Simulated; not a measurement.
The calculation used an electronic-structure code, DFT PBE, scalar-relativistic, plane waves, PAW. All cells share a 420 eV cutoff and Γ-centred k meshes spaced at most about 0.3 Å⁻¹ (about 0.25 or finer for metals, 2π included). No spin polarisation.

Temperature and zero-point effects are left out.

Two forms of In3GaN4 were relaxed alike.

A. Space group Pm-3m (No. 221), cubic, a = 4.624 Å. Around In lie 6 N at 2.31 Å; Ga is surrounded by 6 N at 2.31 Å; N on a site of symmetry 4/mmm is surrounded by 2 Ga at 2.31 Å and 4 In at 2.31 Å; around N on a site of symmetry m-3m lie 6 In at 2.31 Å.

B. Space group P-43m (No. 215), cubic, a = 4.922 Å. In is surrounded by 4 N at 2.18 Å; around Ga lie 4 N at 2.00 Å; N is surrounded by 1 Ga at 2.00 Å and 3 In at 2.18 Å.

Task: Which form is favoured at zero pressure, and by what margin per atom?

Result: B is lower, by 0.32 eV/atom. A has In and Ga ordered on rock salt sites, space group Pm-3m (No. 221), 12.4 Å³/atom and no gap on its mesh; B has In and Ga ordered on zinc blende sites, space group P-43m (No. 215), 14.9 Å³/atom and no gap. Counting N atoms around Ga and In (those within 1.25 times the shortest such distance or 1.15 times the sum of covalent radii; the shortest distance is added where it is long for a bond), A has In 6, Ga 6 from 2.3 Å and B has In 4, Ga 4. The lower one is the more open, so pressure narrows the difference. Both come from invented guesses.

The zero gap of Pm-3m, P-43m may come from the functional, which often closes small gaps. Cells relaxed within their symmetry can be saddle points.
